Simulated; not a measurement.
# Structure search for PdPt2Se3

Computed with DFT PBE, scalar-relativistic, plane waves, PAW. Settings: cutoff 420 eV, Γ-centred meshes spaced at most about 0.3 Å⁻¹, and about 0.25 Å⁻¹ or finer for metals (2π included), Gaussian smearing. No spin polarisation.

Energies over the elements count from the elements' standard structures at the same level, with no fitted energy shifts.

These are static total energies at zero pressure. Only the structures computed here compete, so a lower one can exist. Spin–orbit coupling, which can matter for Pt, is left out. The reference form of Se is held partly by dispersion forces, which this level lacks.

Invented guesses were relaxed alike, and ends that match in structure were merged. ΔE counts from the first row. Coordination counts Se atoms around Pd and Pt (those within 1.25 times the shortest such distance or 1.15 times the sum of covalent radii; the shortest distance is added where it is long for a bond). The ends were matched against large subsets of the Crystallography Open Database and the Materials Project, so a missing match doesn't prove that a structure is unreported.

```
#           reached from  type and space group  atoms  Å³/atom            coordination  ΔE (meV/atom)  gap on mesh (eV)  in databases
1   Mn2NiO3 type (P-3m1)       P-3m1 (No. 164)      6     18.6              Pd 6, Pt 6              0              0.00      no match
2   Nd2PdRu3 type (R-3m)        R-3m (No. 166)      6     21.8              Pd 6, Pt 3            416              0.00      no match
3  CeB2Ir3 type (P6/mmm)      P6/mmm (No. 191)      6     21.8  Pd 12 from 3.7 Å, Pt 6            567              0.00      no match
4            random cell      P4/mmm (No. 123)      6     30.6              Pd 2, Pt 2            614              0.00      no match
```

The lowest: Space group P-3m1 (No. 164), trigonal, a = 3.743 Å, c = 9.191 Å. Pd has 6 Se at 2.69 Å; Pt is surrounded by 6 Se at 2.59–2.67 Å; Se on a site of symmetry 3m is surrounded by 3 Pt at 2.59 Å and 3 Pd at 2.69 Å; Se on a site of symmetry -3m has 6 Pt at 2.67 Å. Its energy over the elements is −0.09 eV/atom. It lies below the elements, which doesn't yet make it stable against other compounds or structures. An observed structure of this formula, if there is one, may be missing.

```xyz
6
Lattice="3.7429 0.0000 0.0000 -1.8715 3.2415 0.0000 0.0000 0.0000 9.1905" Properties=species:S:1:pos:R:3 pbc="T T T"
Pd    0.0000    0.0000    0.0000
Pt    0.0000    2.1610    6.1601
Pt    1.8715    1.0805    3.0304
Se    0.0000    2.1610    1.5984
Se    1.8715    1.0805    7.5921
Se    0.0000    0.0000    4.5953
```

The second: Space group R-3m (No. 166), trigonal, a = 7.422 Å, c = 8.211 Å. Pd has 6 Se at 2.54 Å and 2 Pt at 2.79 Å; Pt is surrounded by 3 Se at 2.57 Å, 1 Pt at 2.62 Å and 1 Pd at 2.79 Å; Se is surrounded by 2 Pd at 2.54 Å and 2 Pt at 2.57 Å. Counting Se atoms around Pd and Pt, the first has Pd 6, Pt 6 and the second has Pd 6, Pt 3. Cells relaxed within their symmetry can be saddle points. Some types were kept out of the candidates beforehand, so the set may lack a known form.
